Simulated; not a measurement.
# RbLuS2: settings compared

Launch command:

```bash
dft run input.yaml --threads 1 --pin off --max-ram 2560MiB --backend cpu --events-out ev --progress --plain --runs-dir out
```

input.yaml:

```yaml
crystal:
  lattice:
    - [2.045712, 3.543274, 0.0]
    - [-2.045712, 3.543274, 0.0]
    - [0.0, -2.362183, 7.531727]
  atoms:
    - { symbol: Lu, position: [0.5, 0.5, 0.5] }
    - { symbol: S, position: [0.2321, 0.2321, 0.6963] }
    - { symbol: S, position: [0.7679, 0.7679, 0.3037] }
    - { symbol: Rb, position: [0.0, 0.0, 0.0] }
  symmetry: { tolerance: 0.0003 }
kpoints:
  mp_grid: { grid: [5, 5, 5], shift: [0, 0, 0] }
magnetization:
  spin_polarized: false
scf:
  occupations: { method: gaussian, width: 0.2391 }
hamiltonian:
  pseudopotentials: { kind: paw }
  xc: pbe
basis:
  ecutwfc: 420
output:
  forces: true
  stress: true
  eigenvalues: true
  write_density: true
  write_potential: true
  elf: true
  volumetric_format: npy
relax:
  max_steps: 40
  cell: {}
```

Origin of the cell: a known structure type with other elements, at an estimated volume, so it need not be a known compound.

Output of this run (shortened):

```
SCF iter   1: F=—  HF=-19811.112788 eV  Δρ=7.17e-4  dr2=6.55e-4
SCF iter   2: F=—  HF=-19811.112107 eV  Δρ=8.27e-4  dr2=4.78e-4  defer=1
SCF iter   3: F=—  HF=-19811.110805 eV  Δρ=2.89e-4  dr2=8.56e-5  defer=1
SCF iter   4: F=—  HF=-19811.110724 eV  Δρ=9.13e-5  dr2=8.63e-6  defer=1
SCF iter   5: F=—  HF=-19811.110655 eV  Δρ=3.56e-5  dr2=1.25e-6  defer=1
SCF iter   6: F=—  HF=-19811.110657 eV  Δρ=1.66e-5  dr2=1.44e-7  defer=1
SCF iter   7: F=—  HF=-19811.110655 eV  Δρ=5.40e-6  dr2=1.75e-8
SCF iter   8: F=-19811.110655 eV  HF=-19811.110655 eV  Δρ=6.51e-7  dr2=5.53e-10
relax step   1: F+E_penalty+E_count = -19811.110655 eV  Δ(F+E_penalty+E_count) = +0.000e0 eV  max|allowed force component| = 5.370e-1 eV/Å  Δτ_max = 0.0000 Å  P = -2.004 GPa  Ω = 109.188 Å³ […]
relax step   2: F+E_penalty+E_count = -19811.122048 eV  Δ(F+E_penalty+E_count) = -1.139e-2 eV  max|allowed force component| = 6.721e-1 eV/Å  Δτ_max = 0.1174 Å  P = +2.129 GPa  Ω = 104.309 Å³ […]
relax step   3: F+E_penalty+E_count = -19811.177452 eV  Δ(F+E_penalty+E_count) = -5.540e-2 eV  max|allowed force component| = 7.385e-2 eV/Å  Δτ_max = 0.0710 Å  P = -0.078 GPa  Ω = 106.221 Å³ […]
relax step   4: F+E_penalty+E_count = -19811.178102 eV  Δ(F+E_penalty+E_count) = -6.496e-4 eV  max|allowed force component| = 2.478e-3 eV/Å  Δτ_max = 0.0082 Å  P = +0.015 GPa  Ω = 106.284 Å³ […]
relax step   5: F+E_penalty+E_count = -19811.178117 eV  Δ(F+E_penalty+E_count) = -1.579e-5 eV  max|allowed force component| = 1.907e-4 eV/Å  Δτ_max = 0.0005 Å  P = +0.010 GPa  Ω = 106.309 Å³ […]
relax step   6: F+E_penalty+E_count = -19811.177864 eV  Δ(F+E_penalty+E_count) = +2.535e-4 eV  max|allowed force component| = 9.950e-5 eV/Å  Δτ_max = 0.0000 Å  P = +0.009 GPa  Ω = 106.309 Å³  stress off target by 1.67e-2 GPa […]
SCF 6 converged in 6 iterations: F = -19811.177864 eV  dr2 = 1.95e-11
basis re-selected at this cell: Δ(F+E_penalty+E_count) = +2.535e-4 eV, ΔP = -0.001 GPa vs the last step (what re-selecting the basis moved, of the pressure what is left beyond the Pulay corre […]
SCF converged after 6 iterations
Free energy (F): -19811.177864 eV
Harris-Foulkes:  -19811.177864 eV  (|F-HF|=2.18e-10)
Internal energy: -19811.177864 eV  (E = F + TS)
E sigma→0 (E₀):  -19811.177864 eV
Fermi energy:    8.163941 eV
--- Per-component energies (eV) ---
  E_band       = -173.357501
  E_kinetic    = 825.992171
  E_local      = -9870.689052  (includes V_loc(G=0)·N_el)
  E_nonlocal   = 805.586081
  E_hartree    = 4165.715638
  E_xc         = -545.535441
  E_vxc        = -573.379033  (∫ρ·V_xc dr)
  E_paw        = -11192.004494  (= ΣΔE_a)
  E_vpaw       = 307.701039  (= ΣTr[D̂ρ^β])
  E_aug_tail   = 0.000033  (compensation charges beyond the density's cutoff)
  E_ewald      = -4000.242801
  E_smearing   = -0.000000  (= −TS)
  Σ components = -19811.177864   (vs F -19811.177864, Δ=0.00e0)
--- Forces (eV/Å), atoms counted from 1 ---
  atom   1  Lu    -0.000000    -0.000000     0.000000
  atom   2  S      0.000000     0.000000    -0.000100
  atom   3  S     -0.000000    -0.000000     0.000100
  atom   4  Rb     0.000000     0.000000     0.000000
  max |Σ_I F_I| component: 4.63e-18 eV/Å
--- Stress (GPa, compression-positive) ---
        0.005596      -0.000000       0.000000
       -0.000000       0.005596      -0.000000
        0.000000      -0.000000       0.016708
  P = ⅓ Tr σ = 0.0093 GPa (0.093 kbar)
--- Relaxed structure (5 steps of the walk, 5 accepted, 1 SCFs on fresh bases) ---
  F+E_penalty+E_count = -19811.177864 eV   max|allowed force component| = 9.950e-5 eV/Å   (the final SCF, on the basis selected at the relaxed cell)
  cell:  # Å, volume = 106.3088 Å³
    - [2.001661, 3.466978, 7.671e-8]
    - [-2.001661, 3.466978, 7.671e-8]
    - [0.0, -2.311319, 7.659450]
  atoms:
    - { symbol: Lu, position: [0.500000, 0.500000, 0.500000] }
    - { symbol: S, position: [0.229664, 0.229664, 0.688993] }
    - { symbol: S, position: [0.770336, 0.770336, 0.311007] }
    - { symbol: Rb, position: [1.535e-19, 1.535e-19, 4.606e-19] }
```

The same input was run again with these changes:

1. `basis.xc_grid` default → 1; `scf.eigensolver.kind` default → davidson; `basis.precision` default → f64; `hamiltonian.xc` pbe → lda
2. `basis.ecutwfc` 420 → "800 eV"; `crystal.symmetry` { tolerance: 0.0003 } → { detect: false }
3. `scf.eigensolver.kind` default → davidson; `basis.precision` default → f64
4. `basis.ecutwfc` misspelt as Ecutwfc; `scf.max_iter` default → 100

```
 run            end  SCF iterations  volume (Å³/atom)  max force component (eV/Å)  moment (μB)  ΔE(σ→0) (meV/atom)
base      converged              39             26.58                       0.000            –                   0
   1      converged              43             24.31                       0.002            –                   –
   2      converged              38             26.58                       0.000            –               -0.54
   3      converged              38             26.58                       0.000            –                0.00
   4  input refused               0                 –                           –            –                   –
```

Energies are compared only where functional, datasets, charge and starting cell are the same.

Caveats of the base run: no spin-orbit coupling, though heavy elements are present; the relaxation held the start's symmetry, so the end may be a saddle point; wide smearing.

Run 2: the displaced walk ended near the symmetry of the start; the program displaced the start to leave a saddle point.

The base run ran for 21 s on 1 thread of AMD EPYC 7R13 Processor (Zen 3), on a shared host, peak memory 0.46 GiB, from the program's own first density.
